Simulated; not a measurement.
## CaOs3: from a trial structure to a relaxed crystal

All numbers below come from DFT PBE, scalar-relativistic, plane waves, PAW. Cutoff 420 eV, Γ-centred k mesh, Gaussian smearing, no spin polarisation in the final step.

CaOs3 was placed on the Cu3Au (L1_2) structure type (Pm-3m, No. 221), with Ca in place of Au, Os in place of Cu, at a guessed volume.

```yaml
crystal:
  lattice:
    - [4.05362, 0.00000, 0.00000]
    - [0.00000, 4.05362, 0.00000]
    - [0.00000, 0.00000, 4.05362]
  atoms:
    - { symbol: Ca, position: [0.00000, 0.00000, 0.00000] }
    - { symbol: Os, position: [0.00000, 0.50000, 0.50000] }
    - { symbol: Os, position: [0.50000, 0.00000, 0.50000] }
    - { symbol: Os, position: [0.50000, 0.50000, 0.00000] }
```

Cell and atoms relax at zero pressure; the relaxation can't lower the symmetry of the start. After a coarse first stage the cell is made exact in the group found at 0.06 Å.

Formation energies are uncorrected and refer to the elements' standard structures at the same level.

Task: What does it relax into?

Result: It keeps Pm-3m (No. 221). The result has the Cu3Au (L1_2) structure. Conventional cell: a = 4.024 Å. Ca has 12 Os at 2.85 Å; Os is coordinated by 4 Ca at 2.85 Å and 8 Os at 2.85 Å.

```cif
data_structure
_symmetry_space_group_name_H-M 'Pm-3m'
_symmetry_Int_Tables_number 221
_cell_length_a 4.0236
_cell_length_b 4.0236
_cell_length_c 4.0236
_cell_angle_alpha 90.000
_cell_angle_beta 90.000
_cell_angle_gamma 90.000
_cell_volume 65.14
loop_
_atom_site_label
_atom_site_type_symbol
_atom_site_symmetry_multiplicity
_atom_site_Wyckoff_symbol
_atom_site_fract_x
_atom_site_fract_y
_atom_site_fract_z
_atom_site_occupancy
Ca1 Ca 1 a 0.00000 0.00000 0.00000 1
Os1 Os 3 c 0.00000 0.50000 0.50000 1
```

Task: What are its volume, energy, density and gap?

Result: The volume per atom is 16.29 Å³, the density is 15.57 g/cm³ and the energy over the elements is 0.89 eV/atom. The gap on the 12×12×12 mesh is 0 eV (a metal).

The final run used a 12×12×12 mesh on its 4-atom cell and 0.10 eV smearing. The k mesh leaves about 4 meV/atom of noise in metals. Spin–orbit coupling is left out. A structure relaxed within its symmetry needn't be a true minimum. The steps took of the order of 40 core-seconds in all.

Cost: 3 runs of about 0.59 core-minutes in all, on Arm Neoverse V1 (shared hosts).